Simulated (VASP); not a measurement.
Set up this calculation in VASP 6.6.1, as the native input.

* Task: single point
* Functional: PBE
* Dispersion: D3(BJ)
* Potentials or basis: VASP PAW PBE potentials, release 64 (Si, Ge_d, H)
* Cutoff: 520 eV
* k mesh: 9 × 9 × 1
* Occupations: gaussian, width 0.1 eV
* Spin: collinear spin, typed start
* Starting moments: [0.0, 0.0, 1.0] μB
* Dipole correction: yes
* Further INCAR settings: ALGO = Normal; EDIFF = 1e-07; NBANDS = 20

The structure of SiGeH lies in POSCAR:

```
SiGeH
1.0
    3.9206508983      0.0000000000      0.0000000000
   -1.9603254491      3.3953832773      0.0000000000
    0.0000000000      0.0000000000     16.0880098198
Si Ge H
1 1 1
Direct
    0.3333333333      0.6666666667      0.2851819381
    0.6666666667      0.3333333333      0.2486323694
    0.8333333333      1.0000000000      0.1939146227
```

The cell was built by a generator and needn't be a form met in nature.

The cell isn't the ideal one: H over (3/6, 2/6) of the surface cell, its height relaxed.

The input as run:

INCAR

```
SYSTEM = SiGeH
PREC = Accurate ; ENCUT = 520
EDIFF = 1E-7 ; ISMEAR = 0
SIGMA = 0.1 ; LREAL = .False.
LASPH = .True. ; NELM = 150
ALGO = Normal ; ISIF = 2
LWAVE = .False. ; LCHARG = .True.
ISPIN = 2 ; MAGMOM = 0 0 1
LORBIT = 11 ; LDIPOL = .True.
IDIPOL = 3 ; DIPOL = 0.5 0.5 0.243
GGA = PE ; IVDW = 12
LELF = .True. ; LVHAR = .True.
LVACPOTAV = .True. ; NBANDS = 20
```

KPOINTS

```
regular mesh
0
Gamma
  9 9 1
  0 0 0
```

Potentials or basis: VASP PAW PBE potentials, release 64 (Si, Ge_d, H).

Command:

```console
$ cat potpaw_PBE.64/Si/POTCAR potpaw_PBE.64/Ge_d/POTCAR potpaw_PBE.64/H/POTCAR > POTCAR
$ mpirun -np 1 vasp_std > vasp.out
```

Results of the run:

```json
{"Largest force": "0.665 eV/Å", "Band gap on the k mesh": "none (metal or under the smearing width)", "Net moment": "0.00 μB per cell", "Valence electrons inside the program's atomic spheres": "Si 1.63; Ge 12.44; H 0.44", "Dispersion energy per atom": "-0.139 eV", "Work function of the upper face": "4.21 eV", "Work function of the lower face": "4.49 eV"}
```

It took 4.6 min on 1 thread of Intel(R) Xeon(R) 6975P-C (Granite Rapids), on a shared host, peak memory 0.58 GiB.
